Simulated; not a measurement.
## Rb2SeBr6: reading a single point

```
Rb Se Br
1.0
     0.00000    5.29167    5.29167
     5.29167    0.00000    5.29167
     5.29167    5.29167    0.00000
Rb Se Br
2 1 6
Direct
  0.25000 0.25000 0.25000
  0.75000 0.75000 0.75000
  0.00000 0.00000 0.00000
  0.75500 0.24500 0.24500
  0.24500 0.75500 0.24500
  0.24500 0.75500 0.75500
  0.75500 0.24500 0.75500
  0.24500 0.24500 0.75500
  0.75500 0.75500 0.24500
```

Method: r2SCAN, no spin polarisation; PAW, plane waves to 500 eV, 4×4×4 Γ-centred mesh, methfessel-paxton occupations (width 0.2239 eV), atoms fixed.

**Band edges.** Within 0.7 eV of the edges, the states project mainly on Br p (97 %) below the gap and on Br p (49 %) and Se p (44 %) above it.
**Forces.** The largest is on Br4 (and as large on other atoms): 0.07 eV/Å, components (-0.07, 0.00, 0.00). It makes 0° with the line to a nearest neighbour, Se3 at 2.59 Å, pointing towards it.
**Stress.** The pressure is 0.0 GPa (compression positive), so with the atoms held at these fractions the cell is close to zero pressure.
**Electronic structure.** The gap is 1.88 eV, indirect (the least direct gap found is 2.23 eV).

Origin: a known structure type with other elements, at an estimated volume, so it need not be a known compound. Caveats: wide smearing.

The run behind this (9 atoms in its input) took 87 s (wall time) on one thread (processor not recorded). The program was a development build.
